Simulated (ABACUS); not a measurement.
**CoP in ABACUS: the effect of pseudo set**

The system is CoP.

```
Co P
1.0
     2.73911    0.00000    0.00000
     0.00000    2.73911    0.00000
     0.00000    0.00000    2.96042
Co P
1 1
Cartesian
  0.0000 0.0000 0.0000
  1.3696 1.3696 1.4802
```

The cell was built by a generator and needn't be a form met in nature.

Alike in all runs:

```yaml
Program: ABACUS 3.10.1
Task: single point
Functional: PBE
Basis: plane waves
k_mesh: 7 × 7 × 6
Occupations: fermi-dirac, width 0.05 eV
Spin: collinear spin, ferromagnetic start
Starting_moments: "[2.0, 0.0] μB"
```

```tsv
pseudo set	cutoff	pressure (GPa)	moment (μB)
PseudoDojo NC SR 0.4.1 PBE standard	1320 eV	1.0	0.60
PseudoDojo NC SR 0.5 PBE stringent	1429 eV	0.8	0.57
SG15 ONCV 1.2 PBE	1320 eV	1.4	0.59
SPMS ONCV 1.0 PBE	1320 eV	?	?
```

Task: What does the run with pseudo set SPMS ONCV 1.0 PBE give?

Result: Pressure 0.1 GPa; moment 0.53 μB.

Caveats: a cell with one magnetic atom can't hold antiferromagnetic order, which such compounds often take.

Timing: 4 timed runs behind this (PBE single point; inputs of 2 atoms) needed 12 to 14 s of wall time each, on 4 MPI ranks of Intel Xeon 6975P-C (Granite Rapids). Launch command: `OMP_NUM_THREADS=1 mpirun -np 4 abacus > log`. The hosts were shared with other jobs.
